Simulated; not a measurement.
Theory: DFT PBE, scalar-relativistic, plane waves, PAW. Cutoff 420 eV, Γ-centred meshes of about 0.25 Å⁻¹ or finer for metals and 0.3 Å⁻¹ for insulators (2π included), Gaussian smearing. Collinear spin where magnetic atoms keep a moment.

Relaxed structures of Hg₃PdBr₃Cl₂, with energies over the first row. Coordination counts Br or Cl atoms around Hg and Pd (for each partner element, those within 1.25 times its shortest distance or 1.15 times the sum of covalent radii, where it is the nearest in units of that sum or under 1.3; the shortest distance is added where it is long for a bond; a slash parts the counts of unlike sites).

```json
{"#": "1", "form": "P4/mmm", "sites": "Hg 2f, 1d; Pd 1a; Br 2g, 1b; Cl 2h", "V (Å³/atom)": "34.0", "coordination": "Hg 2/4 from 3.7 Å, Pd 2", "ΔE (meV/atom)": "0", "moments": "no moments"}
{"#": "2", "form": "P-62m", "sites": "Hg 3g; Pd 1a; Br 3f; Cl 2d", "V (Å³/atom)": "29.4", "coordination": "Hg 2, Pd 3", "ΔE (meV/atom)": "127", "moments": "ferromagnetic moments up to 0.8 μB"}
```

A further structure, relaxed alike (ferromagnetic moments up to 0.7 μB):

Space group Pmmm (No. 47). a = 5.166 Å, b = 5.388 Å, c = 10.958 Å, α = 90.00°, β = 90.00°, γ = 90.00°
```
atom  site  symmetry       x       y       z
  Hg    2q       mm2  0.0000  0.0000  0.2383
  Hg    1c       mmm  0.0000  0.0000  0.5000
  Pd    1f       mmm  0.5000  0.5000  0.0000
  Br    2t       mm2  0.5000  0.5000  0.2181
  Br    1g       mmm  0.0000  0.5000  0.5000
  Cl    1d       mmm  0.5000  0.0000  0.5000
  Cl    1a       mmm  0.0000  0.0000  0.0000
```

Question: Place it among the others.

Answer: It is the highest, 175 meV/atom above row 1, with space group Pmmm (No. 47) and 33.9 Å³/atom. Counting Br or Cl atoms around Hg and Pd, this cell has Hg 1/4, Pd 2 and row 1 has Hg 2/4 from 3.7 Å, Pd 2. Hg on a site of symmetry mm2 has 1 Cl at 2.61 Å and 1 Hg at 2.87 Å; around Pd lie 2 Br at 2.39 Å; Br on a site of symmetry mm2 has 1 Pd at 2.39 Å; around Cl on its first site lie 2 Hg at 2.58 Å; 3 more sites not described.

No dispersion correction is applied, so the spacing and binding between layers, chains or molecules are poorly described (P-62m), and this can change margins and order among such cells. These runs have no spin–orbit coupling, which can matter for Hg. In P4/mmm an odd number of electrons in the primitive cell allows no gap without spin; a larger cell or a magnetic state could open one. Another magnetic order may lie lower. Trial moments fell under 0.15 μB along the way in P4/mmm; another start might hold them. Row 1 has imaginary phonons (to 73i cm⁻¹ on its k mesh, which matters in a metal), so it may be a saddle point. Other cells relaxed within their symmetry can be saddle points.

Wall time of the runs, where recorded: PBE single point (2 runs, 9 atoms), 41 to 44 s each on one thread; PBE cell relaxation (3 runs, 9 atoms), 3.1 to 5.1 min each on one thread; PBE phonon run, 8.3 min on 3 threads. They ran on Arm Neoverse V2. Launch command of the longest: `dft run input.yaml --threads 3 --pin off --max-ram 7680MiB --backend cpu --events-out ev --progress --plain --runs-dir out`. The times give a sense of scale, and aren't a controlled comparison. The hosts were shared, and the program was a development build.
